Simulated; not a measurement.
## RbCd: a two-dimensional sheet

It was reached by relaxing an invented guess, and it needn't be the stable form of this composition.

Theory: DFT PBE, scalar-relativistic, plane waves, PAW. Cutoff 420 eV; k points 10×10×1 on the computed 2-atom cell (Γ-centred); Gaussian smearing, width 0.10 eV; no spin polarisation.

This is a two-dimensional sheet: the third axis spans vacuum and isn't periodic.

```cif
data_structure
_symmetry_space_group_name_H-M 'P 1'
_symmetry_Int_Tables_number 1
_cell_length_a 5.4167
_cell_length_b 5.4167
_cell_length_c 23.8000
_cell_angle_alpha 90.000
_cell_angle_beta 90.000
_cell_angle_gamma 90.000
_cell_volume 698.30
loop_
_atom_site_label
_atom_site_type_symbol
_atom_site_fract_x
_atom_site_fract_y
_atom_site_fract_z
_atom_site_occupancy
Rb1 Rb 0.50000 0.50000 0.29412 1
Cd1 Cd 0.00000 0.00000 0.29412 1
```

The zero of energy is the elements' standard structures at the same level; no fitted shifts are applied.

For RbCd, the layer group is p4/mmm (No. 61). The in-plane cell is a = 5.417 Å, b = 5.417 Å, γ = 90.0°, the area per atom is 14.67 Å² and the thickness between the outermost nuclei is 0.00 Å. The energy over the elements is +0.31 eV/atom. The band gap over mesh and path is none (metal or semimetal). The density of states at the Fermi level is 2.4 states/eV per cell and the bader charges (e) is Rb1 0.59, Cd2 -0.59.

Levels along Γ–X–M–Γ, in eV from the Fermi level, sorted by energy at each point. Points in fractions of the primitive reciprocal vectors: Γ (0.000 0.000 0.000), X (0.000 0.500 0.000), M (0.500 0.500 0.000).
```csv
point,"k (1/Å, with 2π)",band 14,band 15,band 16,band 17,band 18
Γ,0.000,-3.91,0.21,1.37,2.07,2.07
-,0.083,-3.88,0.22,1.32,1.74,2.03
-,0.166,-3.82,0.27,0.97,1.63,1.93
-,0.249,-3.71,0.35,0.48,1.72,1.79
-,0.331,-3.58,0.02,0.44,1.66,1.89
-,0.414,-3.45,-0.35,0.55,1.56,2.10
-,0.497,-3.35,-0.60,0.63,1.49,2.23
X,0.580,-3.31,-0.69,0.66,1.47,2.17
-,0.663,-3.30,-0.66,0.69,1.38,2.19
-,0.746,-3.29,-0.55,0.76,1.18,2.23
-,0.829,-3.28,-0.38,0.89,0.94,2.29
-,0.911,-3.26,-0.16,0.71,1.05,2.36
-,0.994,-3.25,0.08,0.53,1.25,2.37
-,1.077,-3.24,0.29,0.42,1.44,2.16
M,1.160,-3.23,0.38,0.38,1.54,2.06
-,1.277,-3.24,0.26,0.41,1.36,2.24
-,1.394,-3.29,0.09,0.51,1.04,2.47
-,1.512,-3.40,0.11,0.67,0.74,2.31
-,1.629,-3.56,0.37,0.51,0.91,2.02
-,1.746,-3.74,0.34,0.83,1.24,1.81
-,1.863,-3.86,0.24,1.27,1.65,1.83
Γ,1.980,-3.91,0.21,1.37,2.07,2.07
```

The last run used a 10×10×1 mesh for its 2-atom cell and Gaussian smearing of 0.10 eV. The cell is a metal run without spin; a magnetic state may lie lower.

One of the runs behind this, the PBE single point (2 atoms in its input), took 2.1 min (wall time) on one thread of Arm Neoverse N1, with a peak memory of 0.89 GiB. Command: `dft run input.yaml --threads 1 --pin off --max-ram 2048MiB --backend cpu --events-out ev --progress --plain --runs-dir out`. The host was shared with other jobs. The program was a development build.
